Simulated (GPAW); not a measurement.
Here is a GPAW 26.7.0 calculation.

run.py

```python
import numpy as np
from ase.io import read
from gpaw import PW
from gpaw.dft import DFT
from gpaw.hubbard import aoom

atoms = read('CrN.xyz')
atoms.set_initial_magnetic_moments([0.31, 0.0])

dft = DFT(atoms,
          mode=PW(600),
          xc='LDA',
          kpts={'size': (7, 7, 7), 'gamma': True},
          occupations={'name': 'methfessel-paxton', 'order': 0, 'width': 0.05},
          setups={'Cr': ':d,5.0'},
          nbands=16,
          convergence={'density': 0.0001, 'energy': 1e-05},
          symmetry={'point_group': False},
          random=True,
          maxiter=120,
          txt='gpaw.txt')
print(f'Energy: {dft.calculate_energy():.6f} eV')
print('Forces (eV/A):')
print(dft.calculate_forces().round(4))
print('Stress (eV/A^3):', dft.calculate_stress().round(6))
print('Moments:', dft.magmoms()[1][:, 2].round(3))
dft.write_converged()
dft.write_gpw_file('gs.gpw')
for a, l in {0: 2}.items():
    setup = dft.setups[a]
    for s, D_ii in enumerate(dft.density.D_asii[a]):
        n_mm = aoom(D_ii, l, setup.l_j, setup.n_j, setup.N0_q)[0]
        print(f'atom {a} spin {s} trace {n_mm.trace():.4f} eigenvalues', *np.linalg.eigvalsh(n_mm).round(3))
        np.savetxt(f'occupation-{a}-{s}.dat', n_mm, fmt='%8.4f')
```

Contents of CrN.xyz:

```xyz
2
Lattice="2.8962474667 0.0000000000 0.0000000000 -1.4481237334 2.5082238818 0.0000000000 0.0000000000 0.0000000000 2.8265940400" Properties=species:S:1:pos:R:3 pbc="T T T"
Cr     0.0000000000      0.0000000000      0.0000000000
N      1.4481237335      0.8360746272      1.4132970200
```

Potentials or basis: the program's PAW data sets (release 1.2.1) made for this functional, pw.

Command:

```sh
$ OMP_NUM_THREADS=1 python run.py
```

Question: Predict the largest force.

Answer: 0.003 eV/Å.

Question: What does it give for the net moment?

Answer: 1.00 μB per cell.

Question: Predict the pressure.

Answer: -36.2 GPa.

Eigenvalues of the final occupation matrices:
```
   site  spin  trace               eigenvalues
atom 1      1   3.03  0.13 0.35 0.36 1.10 1.10
atom 1      2   1.56  0.07 0.07 0.16 0.16 1.10
```

Caveat: the cutoff is short for stress and forces, so pressures can be off by a GPa or more; the pressure on the cell as given is tens of GPa; a cell with one magnetic atom can't hold antiferromagnetic order, which such compounds often take. The state reached can hang on the start; a lower one may exist.

Run time: the GPAW run behind this (2 atoms in its input) needed 6 min (wall time) on one thread of Intel Xeon at 2.5 GHz (Skylake/Cascade Lake). The host was shared with other jobs, which can slow a run.
